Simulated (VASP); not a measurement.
# MgCl₂: screened Coulomb integrals of an active space by constrained RPA

MgCl₂, molecule in box, 3 atoms in the cell. PBE, constrained RPA for the effective Coulomb interaction; PAW potentials Cl_GW, Mg_GW (PBE set).

Target states: HOMO-1 to LUMO; Empty bands asked for: 320; Cutoff of the response function (eV): 180.

## Input

INCAR.step1:
```
SYSTEM = MgCl2
ENCUT = 350
PREC = Accurate
ISMEAR = -1
SIGMA = 0.02
LASPH = .True.
EDIFF = 1E-7
GGA = PE
ALGO = Normal
NELM = 150
LWAVE = .True.
LCHARG = .False.
```

INCAR.step2, as INCAR.step1 but for:
```
- ALGO = Normal
- NELM = 150
+ ALGO = Exact
+ NELM = 1
+ NBANDS = 328
+ LOPTICS = .True.
```

INCAR.step3:
```
SYSTEM = MgCl2
ENCUT = 350
PREC = Accurate
ISMEAR = -1
SIGMA = 0.02
LASPH = .True.
GGA = PE
ALGO = CRPA
NBANDS = 328
ENCUTGW = 180
PRECFOCK = Fast
LOCALIZED_BASIS = BLOCH
LWAVE = .False.
LCHARG = .False.
NCRPA_BANDS = 7 8 9
NTARGET_STATES = 7 8 9
```

KPOINTS:
```
k-points
0
Gamma
  1 1 1
```

POSCAR:
```
MgCl2
1.0
    6.9300000000      0.0000000000      0.0000000000
    0.0000000000     10.1300000000      0.0000000000
    0.0000000000      0.0000000000      6.9500000000
Cl Mg
2 1
Direct
    0.5674098100      0.7038104700      0.5681151100
    0.4325901900      0.2961895300      0.4318848900
    0.4996897500      0.5000592300      0.4999280600
```

Commands (each step's output is kept before the next begins):
```
cat potpaw_PBE.64/Cl_GW/POTCAR potpaw_PBE.64/Mg_GW/POTCAR > POTCAR
cp INCAR.step1 INCAR
mpirun -np 4 vasp_std > vasp.out
cp INCAR.step2 INCAR
mpirun -np 4 vasp_std > vasp.out
cp INCAR.step3 INCAR
mpirun -np 4 vasp_std > vasp.out
```

## Result

- Screened Coulomb integral, mean over all pairs of target states (eV): 5.60
- Bare Coulomb integral, mean over all pairs (eV): 7.18

Target levels:

| Band | Energy (eV) | Occupation |
|---|---|---|
| 7 | -6.56 | 1.00 |
| 8 | -6.56 | 1.00 |
| 9 | -1.80 | 0.00 |

Screened density-density integrals (eV):

| Band | 7 | 8 | 9 |
|---|---|---|---|
| 7 | 6.55 | 6.00 | 5.02 |
| 8 | 6.00 | 6.56 | 5.02 |
| 9 | 5.02 | 5.02 | 5.22 |

Screened exchange integrals (eV):

| Band | 7 | 8 | 9 |
|---|---|---|---|
| 7 | 6.55 | 0.28 | 0.07 |
| 8 | 0.28 | 6.56 | 0.07 |
| 9 | 0.07 | 0.07 | 5.22 |

Bare density-density integrals (eV):

| Band | 7 | 8 | 9 |
|---|---|---|---|
| 7 | 8.91 | 8.17 | 6.00 |
| 8 | 8.17 | 8.91 | 6.00 |
| 9 | 6.00 | 6.00 | 6.44 |

Limits: bands 7 and 8 have equal energies, and equal levels are mixed arbitrarily, so single integrals with them aren't fixed; another level lies only 0.11 eV from the targets, so small changes of the settings can swap it in.

VASP 6.6.1 took 375 s on 4 cores (Intel Xeon Platinum 8488C (Sapphire Rapids)), a shared host.
